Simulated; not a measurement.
# Slab of bcc Ta (111), 3 layers

The slab is cut from the bcc crystal, the stable phase, as relaxed on PAW files (18.06 Å³/atom), with 16 Å of vacuum and a dipole correction:

```xyz
3
Lattice="4.6751 0.0000 0.0000 -2.3376 4.0488 0.0000 0.0000 0.0000 17.9086" Properties=species:S:1:pos:R:3 pbc="T T T"
Ta    0.0000    1.3496    8.0000
Ta    0.0000    4.0488    8.9543
Ta    2.3376    2.6992    9.9086
```

Computed with an electronic-structure code; functional r²SCAN, scalar-relativistic. Settings: a Γ-centred 10×10×1 k mesh, Fermi–Dirac smearing of 0.1 eV, no spin polarisation. Methods: LAPW: all electrons, basis error target 1 meV/atom; PAW: frozen-core files, cutoff 500 eV.

The bulk energy comes from a cell in the slab's orientation on a 10×10×14 mesh. The surface energy is (E(slab) − N·E(bulk))/2A at zero smearing, the mean of both faces; thin slabs carry quantum-size effects.

Spin–orbit coupling is left out, which matters for the heavy atoms. The PAW files were made under PBE.

Q: As cut, the LAPW slab lies 8.647 eV above 3 atoms of bulk. What surface energy is that?

A: Over two faces of 18.93 Å² it is 228.4 meV/Å², and times 16.02 J/m² per eV/Å² that gives γ = 3.660 J/m².

Q: What do relaxation and the other method give, and what work function comes out?

A: 

```
method  γ as cut (J/m²)  γ relaxed (J/m²)  Φ as cut (eV)  Φ relaxed (eV)
  LAPW            3.660             3.109           3.61            4.41
   PAW            3.672             3.118           3.62            4.42
```

Q: How do the spacings between the planes relax?

A: From the bottom face up: d12 -49.2 % of 0.954 Å, d23 -49.2 % of 0.954 Å.

Q: What changes if the images along the normal are cut off in place of the dipole correction?

A: LAPW then gives: no gap, work function 4.41 eV; PAW: no gap, work function 4.42 eV.

Q: A field of 0.2 V/Å is applied along the normal, atoms held. What follows?

A: LAPW finds an induced dipole of 0.0963 e·Å a cell (PAW 0.0962), that is 4.60 Å for 4πα over the area, against 0.97 Å between the outer atoms.

Q: A 4f core hole is made on one atom of each kind in every 1×1 cell (PAW hole dataset, neutral cell, valence without spin). What does it cost by layer?

A: layer 1 23.39 eV, layer 2 23.16 eV. Shifts between layers mean more than the absolute values, and a whole layer of holes screens otherwise than one hole.

Timing: 11 timed runs behind this (inputs of 3 atoms) took 9.1 s to 4.2 min of wall time each (median 84 s), on one thread of Intel Xeon 6975P-C (Granite Rapids). Launch command: `dft run input.yaml --threads 1 --pin off --max-ram 3584MiB --backend cpu --events-out ev --progress --plain --runs-dir out`. The hosts were shared, and the program was a development build.
